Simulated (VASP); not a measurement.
## VASP 6.6.1 run: CdTe

INCAR

```
LDAU = .TRUE.
ENCUT = 520
SIGMA = 0.02
GGA = RE
LMAXMIX = 4
NSW = 0
LDAUU = 1.0 0
ISIF = 2
NBANDS = 16
LDAUJ = 0 0
EDIFF = 1E-7
LASPH = .TRUE.
PREC = Accurate
IBRION = -1
LDAUTYPE = 2
ISMEAR = -1
LREAL = .FALSE.
NELM = 99
LDAUL = 2 -1
LWAVE = .FALSE.
LCHARG = .FALSE.
```

KPOINTS

```
KPOINTS created by Atomic Simulation Environment
0
Gamma
6 6 6
0 0 0
```

POSCAR

```
Cd Te
 1.0000000000000000
    -0.0126824931000000    3.2672726240999999    3.2672726240999999
     3.2672726240999999   -0.0126824931000000    3.2672726240999999
     3.2672726240999999    3.2672726240999999   -0.0126824931000000
 Cd  Te
   1   1
Cartesian
 -0.0025547429213972 -0.0025547429213972 -0.0025547429213972
  1.6330204316963970  1.6330204316963970  1.6330204316963972
```

The recommended PBE PAW datasets give the neutral cell 18 valence electrons.

Command

```
mpirun -np 1 vasp_std
```

OSZICAR

```
N       E                     dE             d eps       ncg     rms          rms(c)
DAV:   1     0.103348092752E+03    0.10335E+03   -0.82433E+03  1024   0.972E+02
DAV:   2    -0.451544119835E+00   -0.10380E+03   -0.99342E+02  1208   0.236E+02
DAV:   3    -0.419229047524E+01   -0.37407E+01   -0.37361E+01  1208   0.481E+01
DAV:   4    -0.422660230787E+01   -0.34312E-01   -0.34310E-01  1584   0.403E+00
DAV:   5    -0.422667712797E+01   -0.74820E-04   -0.74820E-04  1272   0.180E-01    0.556E+00
DAV:   6    -0.402899873566E+01    0.19768E+00   -0.33632E-01  1144   0.659E+00    0.441E+00
DAV:   7    -0.401816082830E+01    0.10838E-01   -0.11688E-01  1144   0.219E+00    0.161E+00
DAV:   8    -0.402117154437E+01   -0.30107E-02   -0.12432E-02  1128   0.123E+00    0.492E-01
DAV:   9    -0.402213740395E+01   -0.96586E-03   -0.14892E-03  1176   0.359E-01    0.113E-01
DAV:  10    -0.402228042936E+01   -0.14303E-03   -0.16463E-04  1320   0.126E-01    0.630E-02
DAV:  11    -0.402239433444E+01   -0.11391E-03   -0.20046E-04  1104   0.786E-02    0.319E-02
DAV:  12    -0.402239461757E+01   -0.28313E-06   -0.32122E-06  1360   0.132E-02    0.174E-02
DAV:  13    -0.402239955278E+01   -0.49352E-05   -0.15973E-05  1168   0.189E-02    0.194E-02
DAV:  14    -0.402239940870E+01    0.14408E-06   -0.10645E-06  1408   0.712E-03    0.721E-03
DAV:  15    -0.402239939487E+01    0.13825E-07   -0.93306E-08   936   0.173E-03
   1 F= -.40223994E+01 E0= -.40223994E+01  d E =-.172353E-10
```

From OUTCAR

```
k-points           NKPTS =     32   k-points in BZ     NKDIM =     32   number of bands    NBANDS=     16

   NELECT =      18.0000    total number of electrons

   dimension x,y,z NGX =    36 NGY =   36 NGZ =   36
   dimension x,y,z NGXF=    72 NGYF=   72 NGZF=   72

  energy-cutoff  :      520.00
  volume of cell :       70.16
      direct lattice vectors                 reciprocal lattice vectors
    -0.012682493  3.267272624  3.267272624    -0.152144672  0.152737549  0.152737549
     3.267272624 -0.012682493  3.267272624     0.152737549 -0.152144672  0.152737549
     3.267272624  3.267272624 -0.012682493     0.152737549  0.152737549 -0.152144672

 k-points in reciprocal lattice and weights: KPOINTS created by Atomic Simulation Env
   0.00000000  0.00000000  0.00000000       0.005
   0.16666667  0.00000000  0.00000000       0.028
   0.33333333  0.00000000 -0.00000000       0.028
   0.50000000  0.00000000  0.00000000       0.014
   0.16666667  0.16666667  0.00000000       0.028
   0.33333333  0.16666667 -0.00000000       0.056
   0.50000000  0.16666667 -0.00000000       0.056
  -0.33333333  0.16666667 -0.00000000       0.056
   ...

 E-fermi :   2.5510

 k-point     1 :       0.0000    0.0000    0.0000
  band No.  band energies     occupation
      1      -8.8019      2.00000
      2      -6.4212      2.00000
      3      -6.4212      2.00000
      4      -6.4205      2.00000
      5      -6.1950      2.00000
      6      -6.1950      2.00000
      7       2.1247      2.00000
      8       2.1247      2.00000
      9       2.1534      2.00000
     10       2.9675      0.00000
     11       6.8261      0.00000
     12       6.8261      0.00000
     13       6.8767      0.00000
     14       9.7780      0.00000
     15      11.4246      0.00000
     16      11.4246      0.00000

 k-point     2 :       0.1667    0.0000    0.0000
  band No.  band energies     occupation
      1      -8.7203      2.00000
      2      -6.4054      2.00000
      3      -6.4050      2.00000
      4      -6.3304      2.00000
      5      -6.1960      2.00000
      6      -6.1957      2.00000
      7       0.4774      2.00000
      8       1.9182      2.00000
      9       1.9433      2.00000
     10       4.0390      0.00000
     11       6.9588      0.00000
     12       7.1504      0.00000
     13       7.1868      0.00000
     14      10.6271      0.00000
     15      10.6552      0.00000
     16      10.7397      0.00000

 k-point     3 :       0.3333    0.0000   -0.0000
  band No.  band energies     occupation
      1      -8.5644      2.00000
      2      -6.3779      2.00000
      3      -6.3777      2.00000
      4      -6.1932      2.00000
      5      -6.1923      2.00000
      6      -6.0487      2.00000
      7      -1.2699      2.00000
      8       1.5691      2.00000
      9       1.5929      2.00000
     10       4.1565      0.00000
     11       7.4401      0.00000
     12       7.4528      0.00000
     13       8.4642      0.00000
     14      10.4149      0.00000
     15      11.0013      0.00000
     16      11.0682      0.00000

 ...

  Total        1.1118380      1.1118380      1.1118380      0.0311724      0.0311724      0.0311724
  in kB       25.3889434     25.3889434     25.3889434      0.7118248      0.7118248      0.7118248
  external PRESSURE =      25.3889434 kB  Pullay stress =       0.0000000 kB

 POSITION                                       TOTAL-FORCE (eV/Angst)
 -----------------------------------------------------------------------------------
      6.51931      6.51931      6.51931        -0.001011     -0.001011     -0.001011
      1.63302      1.63302      1.63302         0.001011      0.001011      0.001011
 -----------------------------------------------------------------------------------
    total drift:                                0.000119      0.000119      0.000119

  FREE ENERGIE OF THE ION-ELECTRON SYSTEM (eV)
  ---------------------------------------------------
  free  energy   TOTEN  =        -4.0223993949 eV

  energy  without entropy=       -4.0223993949  energy(sigma->0) =       -4.02239939
```

It converged. Results: gap between bands v and c on the k mesh 0.81 eV; least direct gap on the k mesh 0.81 eV; pressure 2.5 GPa. Band v is the last that the valence electrons fill when counted band by band, and c is the next.

On sound settings PBE gives a gap of 0.66 eV on its mesh and a pressure of 1.4 GPa for the intended cell.

The run took about 42 s on one core of a shared host (Intel Xeon Platinum 8488C) and held 0.22 GiB at most.
